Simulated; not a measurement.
Method: DFT PBE, scalar-relativistic, plane waves, PAW. Cutoff 420 eV, Γ-centred meshes of about 0.25 Å⁻¹ or finer for metals and 0.3 Å⁻¹ for insulators (2π included), Gaussian smearing. No spin polarisation.

All energies are static (0 K, no zero-point motion).

Two forms of LuF were relaxed alike.

1.

Space group P6/mmm (No. 191). a = 3.584 Å, b = 3.584 Å, c = 4.277 Å, α = 90.00°, β = 90.00°, γ = 120.00°
| atom | site | symmetry | x | y | z |
| --- | --- | --- | --- | --- | --- |
| Lu | 1b | 6/mmm | 0.0000 | 0.0000 | 0.5000 |
| F | 1a | 6/mmm | 0.0000 | 0.0000 | 0.0000 |

2.

Space group R-3m:H (No. 166). a = 3.495 Å, b = 3.495 Å, c = 24.914 Å, α = 90.00°, β = 90.00°, γ = 120.00°
| atom | site | symmetry | x | y | z |
| --- | --- | --- | --- | --- | --- |
| Lu | 6c | 3m | 0.3333 | 0.6667 | 0.7787 |
| F | 6c | 3m | 0.6667 | 0.3333 | 0.7306 |

Problem. Which form is favoured at zero pressure, and by what margin per atom?

Solution. They are level within the accuracy (under 1 meV/atom apart). Cell 1 has space group P6/mmm (No. 191), 23.8 Å³/atom and no gap on its mesh; cell 2 has space group R-3m (No. 166), 22.0 Å³/atom and no gap. Counting F atoms around Lu (those within 1.25 times the shortest such distance or 1.15 times the sum of covalent radii, 1.27 where that leaves under three), cell 1 has Lu 2 and cell 2 has Lu 3. In cell 1, around Lu lie 2 F at 2.14 Å; F has 2 Lu at 2.14 Å. In cell 2, around Lu lie 3 F at 2.35 Å; around F lie 3 Lu at 2.35 Å. Both come from trial cells of a structure search, whose lowest cell (Pmmn, 18.4 Å³/atom) lies 122 meV/atom below the lower of the two.

The k mesh leaves some 4 meV/atom of noise in the energy of each metallic cell. A magnetic state wasn't ruled out in cells without spin, among them R-3m. Cells relaxed within their symmetry can be saddle points. Some candidate types were left out of the draw beforehand, so a known form may be missing.

Cost: 3 of the runs behind this (PBE cell relaxation; inputs of 2 to 8 atoms) took 69 s to 19 min of wall time each, on one thread of Intel Xeon at 2.5 GHz (Skylake/Cascade Lake). Launch command: `dft run input.yaml --threads 1 --pin off --max-ram 2560MiB --backend cpu --events-out ev --progress --plain --runs-dir out`. The hosts were shared, and the program was a development build.
